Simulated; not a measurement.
BaCaTi2O6 on the sites of tetragonal BaTiO3 (relaxed group Pmm2) at its r2SCAN geometry, run in a plane-wave code at 3 levels of theory. No magnetic order. The prototype was imposed, so other structures may be more stable.

The PBE+SOC input:
```yaml
crystal:
  lattice:
    - [3.8876998219, 0.0, 0.0]
    - [0.0, 7.7721552396, 0.0]
    - [0.0, 0.0, 4.0998726144]
  atoms:
    - { symbol: Ca, position: [0.5, 0.0, 0.3378415703] }
    - { symbol: Ti, position: [0.0, 0.757732936, 0.8961779834] }
    - { symbol: O, position: [0.5, 0.7596963701, 0.9539205116] }
    - { symbol: O, position: [0.0, 0.0, 0.9773705843] }
    - { symbol: O, position: [0.0, 0.7661853306, 0.456573288] }
    - { symbol: Ba, position: [0.5, 0.5, 0.4164654715] }
    - { symbol: Ti, position: [0.0, 0.242267064, 0.8961779834] }
    - { symbol: O, position: [0.5, 0.2403036299, 0.9539205116] }
    - { symbol: O, position: [0.0, 0.5, 0.9349848277] }
    - { symbol: O, position: [0.0, 0.2338146694, 0.456573288] }
kpoints:
  mp_grid: { grid: [6, 4, 6] }
  band_path:
    path:
      - [0.0, 0.0, 0.0]
      - [0.5, 0.0, 0.0]
      - [0.5, 0.5, 0.0]
      - [0.0, 0.5, 0.0]
      - [0.0, 0.0, 0.5]
      - [0.5, 0.0, 0.5]
      - [0.5, 0.5, 0.5]
      - [0.0, 0.5, 0.5]
    npoints: 1
hamiltonian:
  xc: pbe
scf:
  occupations: { method: fixed }
  n_extra_bands: 12
magnetization:
  noncollinear: true
  spin_orbit: true
output:
  forces: true
  stress: true
  eigenvalues: true
```

Main results, then, where recorded, the levels near the gap in eV from the Fermi energy (columns number the bands from 0), one row a point of the path (Γ, X, S, Y, Z, U, R, T):
```
Crystal: 10 atoms, lattice volume = 123.881 Å³
Symmetry: 4 space group operations + 4 with time reversal
Magnetic group: BNS 25.58 (UNI 156)
```
```
Basis set: ecut = 420 eV, 2421 PW (Γ)
Bands: 92, of which v1, the nominal top of the filled ones, is band 80 counted from 1 (79 counted from 0)
k-points: 48 of 144 (time reversal used)
Free energy (F): -16191.444062 eV
Fermi energy:    9.593376 eV
--- Forces (eV/Å), atoms counted from 1 ---
  atom   1  Ca      0.00000      0.00000      0.00130
  atom   2  Ti      0.00000    -0.06580      0.04163
  atom   3  O       0.00000    -0.01500      0.04383
  atom   4  O       0.00000      0.00000      0.04776
  atom   5  O       0.00000    -0.01282    -0.11805
  atom   6  Ba      0.00000      0.00000    -0.02503
  atom   7  Ti      0.00000      0.06580      0.04163
  atom   8  O       0.00000      0.01500      0.04383
  atom   9  O       0.00000      0.00000      0.04126
  atom  10  O       0.00000      0.01282    -0.11805
--- Stress (GPa, compression-positive) ---
        3.584808       0.000000       0.000000
        0.000000       3.589870       0.000000
        0.000000       0.000000       3.598258
  P = ⅓ Tr σ = 3.5910 GPa (35.910 kbar)
```
```tsv
band_72	band_73	band_74	band_75	band_76	band_77	band_78	band_79	band_80	band_81	band_82	band_83	band_84	band_85
-1.139	-1.139	-0.850	-0.850	-0.614	-0.614	-0.568	-0.568	2.056	2.056	2.867	2.867	2.909	2.909
-1.414	-1.414	-1.321	-1.321	-1.095	-1.095	-0.054	-0.054	2.965	2.965	3.756	3.756	3.904	3.904
-1.084	-1.084	-1.059	-1.059	-0.651	-0.651	-0.537	-0.537	3.040	3.040	3.147	3.147	3.862	3.862
-1.209	-1.209	-1.053	-1.053	-0.916	-0.916	-0.815	-0.815	2.808	2.808	2.857	2.857	3.012	3.012
-1.377	-1.377	-0.656	-0.656	-0.593	-0.593	-0.269	-0.269	2.176	2.176	3.833	3.833	3.918	3.918
-0.289	-0.289	-0.277	-0.277	-0.277	-0.277	0.000	0.000	3.858	3.858	3.947	3.947	4.119	4.119
-0.703	-0.703	-0.478	-0.478	-0.274	-0.274	-0.268	-0.268	3.873	3.873	4.033	4.033	4.080	4.080
-1.217	-1.217	-1.162	-1.162	-0.890	-0.890	-0.529	-0.529	3.027	3.027	3.137	3.137	3.725	3.725
```

With PBE+SOC the valence top lies at U and the conduction bottom at Γ, 2.06 eV higher; the smallest vertical gap, at Z, is 2.45 eV.

r2SCAN. Against the first input these blocks differ (the band path and keys that only write files left aside):
```yaml
hamiltonian:
  xc: r2scan
scf:
  occupations: { method: fixed }
  n_extra_bands: 6
```
(magnetization left out)

```
Basis set: ecut = 500 eV, 3137 PW (Γ)
Bands: 46, of which v1, the nominal top of the filled ones, is band 40 counted from 1 (39 counted from 0)
k-points: 48 of 144 (time reversal used)
Free energy (F): -16224.781920 eV
Fermi energy:    9.279774 eV
--- Forces (eV/Å), atoms counted from 1 ---
  atom   1  Ca      0.00000      0.00000      0.00002
  atom   2  Ti      0.00000      0.00281      0.00275
  atom   3  O       0.00000    -0.00086    -0.00078
  atom   4  O       0.00000      0.00000    -0.00033
  atom   5  O       0.00000    -0.00227    -0.00017
  atom   6  Ba      0.00000      0.00000    -0.00402
  atom   7  Ti      0.00000    -0.00281      0.00275
  atom   8  O       0.00000      0.00086    -0.00078
  atom   9  O       0.00000      0.00000      0.00121
  atom  10  O       0.00000      0.00227    -0.00017
--- Stress (GPa, compression-positive) ---
        0.021323       0.000000       0.000000
        0.000000       0.011447       0.000000
        0.000000       0.000000       0.028097
  P = ⅓ Tr σ = 0.0203 GPa (0.203 kbar)
```
```tsv
band_36	band_37	band_38	band_39	band_40	band_41	band_42
-1.191	-0.889	-0.623	-0.602	2.435	3.236	3.275
-1.448	-1.363	-1.150	-0.053	3.331	4.119	4.256
-1.114	-1.112	-0.660	-0.540	3.398	3.504	4.224
-1.226	-1.053	-0.958	-0.854	3.174	3.223	3.371
-1.436	-0.677	-0.628	-0.281	2.550	4.193	4.283
-0.296	-0.293	-0.290	0.000	4.216	4.306	4.492
-0.707	-0.491	-0.287	-0.280	4.232	4.393	4.444
-1.241	-1.199	-0.912	-0.541	3.381	3.496	4.091
```

r2SCAN gives an indirect gap of 2.44 eV, from U to Γ; the least direct gap is 2.83 eV at Z. The mean stress is close to zero (0.02 GPa).

Q: In the first input these blocks are replaced (the band path and keys that only write files left aside):
```yaml
kpoints:
  mp_grid: { grid: [4, 2, 4] }
hamiltonian:
  xc: hse06
scf:
  occupations: { method: fixed }
  n_extra_bands: 6
```
(magnetization left out)
What comes out?

A:
```
Basis set: ecut = 420 eV, 2421 PW (Γ)
Bands: 46, of which v1, the nominal top of the filled ones, is band 40 counted from 1 (39 counted from 0)
k-points: 18 of 32 (time reversal used)
Exchange kernel: α = 0.2500, screened, ω = 0.2079 Å⁻¹, Wigner–Seitz truncation, v(0) = 1033.6122 eV·Å³, q-mesh 4×2×4
hybrid outer 1: dexx = +6.856e-2 eV, tail = 1.88e-4 eV
hybrid outer 2: dexx = +6.475e-6 eV, tail = 7.83e-8 eV, Δε = 3.59e-3 eV, ΔF = 2.22e-2 eV/Å
hybrid outer 3: dexx = +4.904e-9 eV, tail = 4.27e-9 eV, Δε = 1.66e-4 eV, ΔF = 2.05e-4 eV/Å
Free energy (F): -16190.301869 eV
Fermi energy:    8.588448 eV
--- Forces (eV/Å), atoms counted from 1 ---
  atom   1  Ca      0.00000      0.00000    -0.03858
  atom   2  Ti      0.00000      0.03909    -0.19644
  atom   3  O       0.00000    -0.03080    -0.02875
  atom   4  O       0.00000      0.00000    -0.07016
  atom   5  O       0.00000    -0.05416      0.30744
  atom   6  Ba      0.00000      0.00000    -0.04235
  atom   7  Ti      0.00000    -0.03909    -0.19644
  atom   8  O       0.00000      0.03080    -0.02875
  atom   9  O       0.00000      0.00000    -0.01347
  atom  10  O       0.00000      0.05416      0.30744
--- Stress (GPa, compression-positive) ---
       -1.668761       0.000000       0.000000
        0.000000      -1.609996       0.000000
        0.000000       0.000000      -1.773201
  P = ⅓ Tr σ = -1.6840 GPa (-16.840 kbar)
```
```tsv
band_36	band_37	band_38	band_39	band_40	band_41	band_42
-1.244	-0.917	-0.623	-0.605	3.551	4.369	4.407
-1.514	-1.416	-1.208	-0.055	4.483	5.426	5.541
-1.175	-1.158	-0.700	-0.568	4.556	4.679	5.534
-1.261	-1.075	-1.002	-0.876	4.300	4.365	4.543
-1.511	-0.705	-0.648	-0.279	3.691	5.511	5.580
-0.291	-0.288	-0.283	0.000	5.545	5.613	5.840
-0.747	-0.519	-0.280	-0.273	5.522	5.704	5.801
-1.315	-1.247	-0.942	-0.563	4.599	4.723	5.371
```
With HSE06 the valence top lies at U and the conduction bottom at Γ, 3.55 eV higher; the smallest vertical gap, at Z, is 3.97 eV. The mean pressure at these positions is -1.7 GPa, compression counted positive. (The program warns that its thresholds are loose for a hybrid's stress.)

Small level splittings and stresses of the hybrids carry the error of their coarser meshes.

Totals of different functionals, or with and without spin-orbit coupling, can't be compared.

Only the levels marked +SOC include spin-orbit coupling.

The meshes of the hybrids are coarse, so their gaps aren't converged to the digits shown.

Time and hardware: 6 timed runs behind this (inputs of 10 atoms) took 28 s to 5.9 min of wall time each (median 59 s), on 2 threads of AMD EPYC 7R13 (Zen 3), plus one NVIDIA H100 GPU for 2 of the runs. For example: PBE band structure, 28 s on 2 threads; r2SCAN single point, 35 s on 2 threads; HSE06 single point, 83 s on one NVIDIA H100 GPU, with 2 threads; r2SCAN relaxation, 4.5 min on 2 threads; PBE relaxation, 5.9 min on 2 threads. Launch command of the longest: `dft run input.yaml --threads 2 --pin off --max-ram 29491MiB --backend cpu --events-out ev --progress --plain --runs-dir out`. Each time covers all that its run computed. The hosts were shared, so the times are rough. The program was a development build.
